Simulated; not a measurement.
# I started on a Cl site in rocksalt LiCl, 64 atoms, charge 0

All numbers come from an electronic-structure code (PAW, plane waves, no spin–orbit coupling) at the single k point (¼, ¼, ¼) without its symmetry partners. The atoms were relaxed with PBEsol in a fixed cell; other functionals are single points on those atoms unless said otherwise. The valence top and gap of the host come from its small cell on a dense mesh, with the band extrema sought between the mesh points, lined up by the mean potential, PBEsol gap 6.34 eV, HSE06 gap 7.95 eV.

Cell: a = 10.133 Å, b = 10.133 Å, c = 10.133 Å, α = 90.00°, β = 90.00°, γ = 90.00°.

Nearest atoms after relaxation, from the placed atom (for vacancies from the middle of the vacant sites): Li at 2.70 Å, Li at 2.70 Å, Li at 2.70 Å, Li at 2.70 Å, Li at 2.70 Å, Li at 2.70 Å.

Chemical potentials μ are those of reference phases of the elements at zero temperature by the same functional (the usual solids, diamond for C, grey Sn, and the molecules H2, N2, O2, F2, Cl2, Br2 and S8).

| functional | E(defect) − E(host) − Σ nμ + q·E_VBM (eV) | monopole (eV) | alignment (eV) | formation energy at E_F = VBM (eV) | moment (μB) | wall time, shared host |
| --- | --- | --- | --- | --- | --- | --- |
| PBEsol | 1.89 | 0.00 | 0.00 | 1.89 | 0 (no spin) | 12 s on NVIDIA H100 (relaxation) |
| HSE06 | 1.90 | 0.00 | 0.00 | 1.90 | 0 (no spin) | 36 s on NVIDIA H100 |

HSE06 one-electron levels near the gap (the ten most localised at most), from the host's valence top:

```tsv
level (eV)	spin	filling	atoms sharing it	element of the atom with most weight
-0.18	both	2.00	29.7	spread
-0.18	both	2.00	29.7	spread
-0.06	both	2.00	22.5	spread
-0.06	both	2.00	22.6	spread
-0.02	both	2.00	31.3	spread
0.04	both	2.00	30.4	spread
0.04	both	2.00	30.7	spread
0.78	both	2.00	3.2	I
0.88	both	2.00	3.7	I
0.88	both	2.00	3.7	I
```

All elements are taken at their own reference at once; growth conditions shift these energies, within the limits that competing phases set.

One k point and a cell of this size can leave errors of several tenths of an eV in such numbers.
